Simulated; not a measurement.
**Relaxing SbMo₃**

Theory: DFT r2SCAN, scalar-relativistic, plane waves, PAW. Cutoff 500 eV, Γ-centred k mesh, Gaussian smearing, no spin polarisation in the final step.

The start puts SbMo₃ on the ReO3 structure type (Pm-3m, No. 221), with Sb in place of Re, Mo in place of O, at a guessed volume.

```yaml
crystal:
  lattice:
    - [4.49809, 0.00000, 0.00000]
    - [0.00000, 4.49809, 0.00000]
    - [0.00000, 0.00000, 4.49809]
  atoms:
    - { symbol: Sb, position: [0.00000, 0.00000, 0.00000] }
    - { symbol: Mo, position: [0.50000, 0.00000, 0.00000] }
    - { symbol: Mo, position: [0.00000, 0.50000, 0.00000] }
    - { symbol: Mo, position: [0.00000, 0.00000, 0.50000] }
```

Cell and atoms relax at zero pressure; the relaxation can't lower the symmetry of the start. After a coarse first stage the cell is made exact in the group found at 0.06 Å.

Energies over the elements count from the elements' standard structures at the same level, with no empirical corrections.

**Question.** Describe the relaxed structure.

**Answer.** It keeps Pm-3m (No. 221). The result has the ReO3 structure. Conventional cell: a = 4.957 Å. Sb has 6 Mo at 2.48 Å; Mo has 2 Sb at 2.48 Å.

```
Sb Mo
1.0
     4.95667    0.00000    0.00000
     0.00000    4.95667    0.00000
     0.00000    0.00000    4.95667
Sb Mo
1 3
Direct
  0.00000 0.00000 0.00000
  0.50000 0.00000 0.00000
  0.00000 0.50000 0.00000
  0.00000 0.00000 0.50000
```

**Question.** What are its volume, energy, density and gap?

**Answer.** The volume per atom is 30.44 Å³, the density is 5.59 g/cm³ and the energy over the elements is 3.25 eV/atom. The gap on the 10×10×10 mesh is 0 eV (a metal).

The final run used a 10×10×10 mesh on its 4-atom cell and 0.10 eV smearing. For metals, differences of a few meV/atom aren't resolved. Spin–orbit coupling is left out. Symmetry constrained the relaxation, so the result can be a saddle point. The steps took of the order of 2.9 core-minutes in all.